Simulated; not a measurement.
# BeI2: a single-point run

The task is a single-point run on BeI2. The structure is shown as the input types it. The cell is built on a prototype (3R-MoS2 type) and needn't be the phase found in nature.

Computed with an electronic-structure code (density functional or hybrid calculation with the settings of its input, plane waves (as first typed), unless a step's input says otherwise).

5 further runs of the same task are left out: 5 that didn't finish.

## 1. The starting structure

It takes space group R3m (No. 160, trigonal). The conventional cell has a = 3.785 Å, b = 3.785 Å, c = 21.010 Å, α = 90.00°, β = 90.00°, γ = 120.00°. Be (site symmetry 3m) is surrounded by 6 I at 2.77 Å. I (site symmetry 3m) is surrounded by 3 Be at 2.77 Å.

As a file:

```cif
data_structure
_symmetry_space_group_name_H-M 'R3m:H'
_symmetry_Int_Tables_number 160
_cell_length_a 3.7847
_cell_length_b 3.7847
_cell_length_c 21.0097
_cell_angle_alpha 90.000
_cell_angle_beta 90.000
_cell_angle_gamma 120.000
_cell_volume 260.63
loop_
_atom_site_label
_atom_site_type_symbol
_atom_site_symmetry_multiplicity
_atom_site_Wyckoff_symbol
_atom_site_fract_x
_atom_site_fract_y
_atom_site_fract_z
_atom_site_occupancy
Be1 Be 3 a 0.00000 0.00000 0.00001 1
I1 I 3 a 0.33333 0.66667 0.08078 1
I2 I 3 a 0.00000 0.00000 0.25255 1
```

## 2. Input and run

Input file input.yaml:

```yaml
crystal:
  lattice:
    - [1.892373896, 1.0925625782, 7.0032198184]
    - [-1.892373896, 1.0925625782, 7.0032198184]
    - [0.0, -2.1851251565, 7.0032198184]
  atoms:
    - { symbol: Be, position: [6.6447e-06, 6.6447e-06, 6.6447e-06] }
    - { symbol: I, position: [0.4141119349, 0.4141119349, 0.4141119349] }
    - { symbol: I, position: [0.252548087, 0.252548087, 0.252548087] }
kpoints:
  mp_grid: { grid: [1, 1, 1] }
hamiltonian:
  xc: pbe
scf:
  occupations: { method: fixed }
  n_extra_bands: 4
output:
  forces: true
  stress: true
  eigenvalues: true
```

Launch:

```bash
$ dft run input.yaml --threads 4 --pin off --max-ram 3686MiB --backend cpu --events-out ev --progress --plain --runs-dir out
```

**Question.** How will this run end, and is anything wrong with its input?

The program finished normally. It gives a pressure of 35 GPa, which is large; a structure far from rest gives such values too, whatever the setting.

In the input, kpoints.mp_grid.grid is [1, 1, 1]. Band dispersion is ignored when only one k-point is used.

To check: set kpoints.mp_grid.grid to [6, 6, 6].

Timing: of two timed runs behind this (inputs of 3 atoms), the shorter needed 2.7 s of wall time and the longer 8 s, on 4 threads (processor not recorded). Of these: PBE single point, 8 s. The program was a development build.
